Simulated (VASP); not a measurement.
# From an unnamed-code input to VASP: ZnSnN₂ (strained II-IV-V2 ordering on zincblende lattice)

Unnamed-code input

```yaml
crystal:
  lattice:
    - [1.7785856774, 1.0268669196, 5.3109624449]
    - [-1.7785856774, 1.0268669196, 5.3109624449]
    - [0.0, -2.0537338392, 5.3109624449]
  atoms:
    - { symbol: Zn, position: [1.0066899592, 0.0066899592, 0.0066899592] }
    - { symbol: Sn, position: [0.4973363982, 0.4973363982, 0.4973363982] }
    - { symbol: "N", position: [0.3703924513, 0.3703924513, 0.3703924513] }
    - { symbol: "N", position: [0.8755811914, 0.8755811914, 0.8755811914] }
kpoints:
  mp_grid: { grid: [8, 8, 8] }
  band_path:
    path:
      - [0.0, 0.0, 0.0]
      - [-0.5, -0.5, -0.5]
      - [-0.5, -0.1879830751, -0.8120169249]
      - [-0.1879830751, 0.1879830751, -0.5]
      - [0.0, 0.0, -0.5]
      - [0.0, 0.3439915375, -0.3439915375]
      - [-0.3439915375, 0.0, -0.6560084625]
      - [-0.5, 0.0, -0.5]
      - [0.186849, 0.186849, 0.186849]
    npoints: 1
hamiltonian:
  xc: pbe
scf:
  occupations: { method: fermi_dirac, width: 0.02 }
  n_extra_bands: 5
output:
  forces: true
  stress: true
  eigenvalues: true
```

Write VASP inputs for this cell and level of theory.



INCAR

```
ISIF = 2
PREC = Accurate
EDIFF = 1E-7
LWAVE = .FALSE.
GGA = PE
IBRION = -1
ISMEAR = -1
NELM = 120
NBANDS = 26
ENCUT = 520
SIGMA = 0.02
LCHARG = .FALSE.
NSW = 0
LREAL = .FALSE.
LASPH = .TRUE.
```

KPOINTS

```
KPOINTS created by Atomic Simulation Environment
0
Gamma
8 8 8
0 0 0
```

KPOINTS_OPT

```
special points
9
Reciprocal
0.0000000000 0.0000000000 0.0000000000 1
-0.5000000000 -0.5000000000 -0.5000000000 1
-0.5000000000 -0.1879830751 -0.8120169249 1
-0.1879830751 0.1879830751 -0.5000000000 1
0.0000000000 0.0000000000 -0.5000000000 1
0.0000000000 0.3439915375 -0.3439915375 1
-0.3439915375 0.0000000000 -0.6560084625 1
-0.5000000000 0.0000000000 -0.5000000000 1
0.1868490000 0.1868490000 0.1868490000 1
```

POSCAR

```
Zn Sn N
 1.0000000000000000
     1.7785856773794728    1.0268669196118514    5.3109624449000004
    -1.7785856773794728    1.0268669196118514    5.3109624449000004
     0.0000000000000000   -2.0537338392237028    5.3109624449000004
 Zn  Sn  N
   1   1   2
Cartesian
  1.7785856773794724  1.0268669196118512  5.4175528111136231
  0.0000000000000000  0.0000000000000001  7.9240048003847798
  0.0000000000000000  0.0000000000000000  5.9014211966677861
  0.0000000000000001 -0.0000000000000001 13.9505364756453911
```

VASP ran with the recommended PBE PAW datasets (36 valence electrons in the cell). Other inputs would serve too.

|  | unnamed code | VASP |
| --- | --- | --- |
| gap between bands v and c | -0.05 eV (bands overlap: a metal) | -0.05 eV (bands overlap: a metal) |
| least direct gap | 0.00 eV | 0.00 eV |
| pressure | -4.4 GPa | -4.2 GPa |
| largest force | 0.21 eV/Å | 0.22 eV/Å |

Each program uses its own PAW datasets. VASP's cell holds 36 valence electrons and the unnamed code's 36. The unnamed code's stress includes a Pulay correction; VASP's doesn't.

The PBE single point behind this (4 atoms in its input) took 3.2 min of wall time on one MPI rank of Intel Xeon Platinum 8488C. Command: `mpirun -np 1 vasp_std`. The host was shared with other jobs.
